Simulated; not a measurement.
This run works on a generated trial structure, not on a known crystal.

Input and command of a plane-wave DFT calculation:

```yaml
crystal:
  lattice:
    - [4.8657850086, 0.0, 0.0]
    - [-2.4328925043, 4.2138934268, 0.0]
    - [0.0, 0.0, 4.5352845427]
  atoms:
    - { symbol: Be, position: [0.6666666667, 0.3333333333, 0.4947330042] }
    - { symbol: Be, position: [0.3333333333, 0.6666666667, 0.4947330042] }
    - { symbol: Be, position: [0.0, 0.3472590003, 0.0022005799] }
    - { symbol: Be, position: [0.6527409997, 0.6527409997, 0.0022005799] }
    - { symbol: Be, position: [0.3472590003, 0.0, 0.0022005799] }
    - { symbol: Zn, position: [0.0, 0.0, 0.4946552024] }
    - { symbol: O, position: [0.6666666667, 0.3333333333, 0.8676703995] }
    - { symbol: O, position: [0.3333333333, 0.6666666667, 0.8676703995] }
    - { symbol: O, position: [0.0, 0.0, 0.9310475504] }
    - { symbol: O, position: [0.0, 0.382965444, 0.3642962334] }
    - { symbol: O, position: [0.617034556, 0.617034556, 0.3642962334] }
    - { symbol: O, position: [0.382965444, 0.0, 0.3642962334] }
basis:
  ecutwfc: 420
kpoints:
  mp_grid: { grid: [6, 6, 6] }
hamiltonian:
  xc: pbe
scf:
  occupations: { method: fixed }
output:
  forces: true
  stress: true
  eigenvalues: true
relax:
  adjacent_minimum: "off"
  f_tol: 0.001
  max_steps: 60
  cell: { stress_tol: 0.01 }
```

```bash
dft run input.yaml --threads 1 --pin off --max-ram 2560MiB --backend cpu --events-out ev --progress --plain --runs-dir out
```

Processor: Intel(R) Xeon(R) Processor @ 2.50GHz (Skylake/Cascade Lake), 1 thread, on a host shared with other jobs.

Estimate time, memory and problem size.

About 96 s, peak memory 0.42 GiB. It solves 41 bands at 34 k points (after reduction by symmetry) with about 1773 plane waves (on the last cell), in 24 SCF iterations over 4 ionic steps.
